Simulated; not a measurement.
MoP:

```
CELL_PARAMETERS angstrom
0.00000 2.65266 2.65266
2.65266 0.00000 2.65266
2.65266 2.65266 0.00000
ATOMIC_POSITIONS crystal
Mo 0.50000 0.50000 0.50000
P 0.00000 0.00000 0.00000
```

The cell was built by a generator and needn't be a form met in nature.

| Property | Result |
| --- | --- |
| Program | unnamed code |
| Task | relaxation of cell and atoms |
| Functional | HSEsol |
| Potentials or basis | built-in PAW |
| Cutoff | 420 eV (not typed: the program's choice for these potentials) |
| k mesh | 5 × 5 × 5 |
| Occupations | fermi-dirac, width 0.05 eV |
| Spin | no spin polarisation |

At the start: volume 18.67 Å³/atom.

Task: Where does the relaxation end?

Result: It ends after 6 steps and the volume is 14.50 Å³/atom (-22.3 %); space group Fm-3m (No. 225, to 0.05 Å).

Step by step:
```csv
step,energy change (eV),largest force (eV/Å),volume (Å³)
1,0.0000,0.0000,37.33
2,-0.8580,0.0000,32.13
3,-1.0008,0.0000,27.56
4,-1.0535,0.0000,29.18
5,-1.0544,0.0000,28.99
6,-1.0533,0.0000,28.99
```

Final structure:
```
Mo P
1.0
     0.00000    2.43831    2.43831
     2.43831    0.00000    2.43831
     2.43831    2.43831    0.00000
Mo P
1 1
Direct
  0.50000 0.50000 0.50000
  0.00000 0.00000 0.00000
```

Caveat: the k mesh is coarse (spacing up to 0.41 Å⁻¹), so the values aren't converged, least of all with exact exchange; the volume moved by over 15 %; the plane-wave basis is chosen anew once the cell has moved, so the energies of steps on either side of that aren't comparable; the PAW data sets come from PBE, with cores solved anew for the run's functional, which leaves a small shift of forces and pressure.

Cost: the HSEsol cell relaxation behind this (2 atoms in its input) took 39 s of wall time on one NVIDIA H100 GPU, with 2 threads of AMD EPYC 7R13 (Zen 3). The host was shared, so the time is rough. The program was a development build.
